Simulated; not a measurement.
All numbers below come from DFT PBE, scalar-relativistic, plane waves, PAW. Settings: cutoff 420 eV, Γ-centred meshes spaced at most about 0.3 Å⁻¹, and about 0.25 Å⁻¹ or finer for metals (2π included), Gaussian smearing. No spin polarisation.

Each guess is relaxed in cell and atoms at zero pressure, on a coarse mesh first where it starts far from rest and then on a converged one. The steps can't lower the symmetry of the start, but it can rise. Energies are static (0 K, no zero-point motion).

Two unrelaxed guesses for Y₂PbF₂:

Guess 1.

```
Y Pb F
1.0
    -2.12335    2.84936    4.41900
     2.12335   -2.84936    4.41900
     2.12335    2.84936   -4.41900
Y Pb F
2 1 2
Direct
  0.29613 0.79613 0.50000
  0.70387 0.20387 0.50000
  0.00000 0.00000 0.00000
  0.72420 0.50000 0.22420
  0.27580 0.50000 0.77580
```

Guess 2.

```
Y Pb F
1.0
     4.21081    0.00000    0.00000
     0.00000    4.21081    0.00000
     0.00000    0.00000    5.65811
Y Pb F
2 1 2
Cartesian
  2.1054 0.0000 2.8291
  0.0000 2.1054 2.8291
  0.0000 0.0000 0.0000
  2.1054 2.1054 3.9908
  2.1054 2.1054 1.6673
```

Question: Which guess leads to the lower structure, and by how much?

Answer: Guess 2 ends lower, by 56 meV/atom. Guess 1: Immm at 21.4 Å³/atom → Immm at 22.0 Å³/atom; Guess 2: P4/mmm at 20.1 Å³/atom → P4/mmm at 20.2 Å³/atom. Counting F atoms around Pb and Y (those within 1.25 times the shortest such distance or 1.15 times the sum of covalent radii; the shortest distance is added where it is long for a bond), the end of guess 1 has Y 4, Pb 4 from 3.3 Å and the end of guess 2 has Y 4, Pb 8 from 3.5 Å. End of guess 1. Conventional cell: a = 3.339 Å, b = 7.955 Å, c = 8.288 Å. Around Y lie 4 F at 2.52 Å, 1 Y at 3.04 Å and 2 Pb at 3.11 Å; around Pb lie 4 Y at 3.11 Å, 4 F at 3.30 Å and 2 Pb at 3.34 Å; around F lie 1 F at 2.26 Å, 4 Y at 2.52 Å and 2 Pb at 3.30 Å. End of guess 2. Conventional cell: a = 4.684 Å, c = 4.614 Å. Around Y lie 4 F at 2.58 Å, 4 Pb at 3.29 Å and 4 Y at 3.31 Å; Pb has 8 Y at 3.29 Å and 8 F at 3.53 Å; around F lie 1 F at 2.17 Å, 1 F at 2.44 Å, 4 Y at 2.58 Å and 4 Pb at 3.53 Å.

Ends held by symmetry can be saddle points. These runs have no spin–orbit coupling, which can matter for Pb.
